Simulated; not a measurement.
**Kick test of a cell of Al6Ni5Pd**

It was reached by relaxing an invented guess, and it needn't be the stable form of this composition.

Theory: DFT PBE, scalar-relativistic, plane waves, PAW. Plane waves to 420 eV, a k mesh through Γ of 12×12×2 on the computed 12-atom cell and Gaussian smearing (0.10 eV); no spin polarisation.

The cell below (12 atoms, space group P4/mmm (No. 123)) is relaxed within its symmetry.

```
CELL_PARAMETERS angstrom
2.91473 0.00000 0.00000
0.00000 2.91473 0.00000
0.00000 0.00000 17.69257
ATOMIC_POSITIONS crystal
Al 0.00000 0.00000 0.75694
Al 0.00000 0.00000 0.91911
Al 0.00000 0.00000 0.08089
Al 0.00000 0.00000 0.24306
Al 0.00000 0.00000 0.40514
Al 0.00000 0.00000 0.59486
Ni 0.50000 0.50000 0.83830
Ni 0.50000 0.50000 0.00000
Ni 0.50000 0.50000 0.16170
Ni 0.50000 0.50000 0.32410
Ni 0.50000 0.50000 0.67590
Pd 0.50000 0.50000 0.50000
```

For the test it was strained at random (σ = 1.5 % a component), the atoms were moved at random (σ = 0.10 Å), and all was relaxed again on a coarse 8×8×2 mesh (in the run’s order of axes) with 0.20 eV smearing, with no symmetry imposed.

Trial moments died out on the coarse mesh, so the last step has no spin; another magnetic start might hold.

Q: Does it come back?

A: It returns, within 1 meV/atom of the unmoved cell on that mesh and with the same symmetry when read at 0.1 Å. So it is stable against the distortions that fit this cell and that this random move excites. Modes that don't fit the cell aren't tested.

Wall times with 12 atoms in the input, where recorded: PBE single point (2 runs), 8.9 to 18 s each; PBE cell relaxation (2 runs), 85 s to 3.7 min each. They ran on 4 threads of Intel Xeon at 2.5 GHz (Skylake/Cascade Lake). Launch command: `dft run input.yaml --threads 4 --pin off --max-ram 8192MiB --backend cpu --events-out ev --progress --plain --runs-dir out`. Each time covers all that its run computed. The hosts were shared, and the program was a development build.
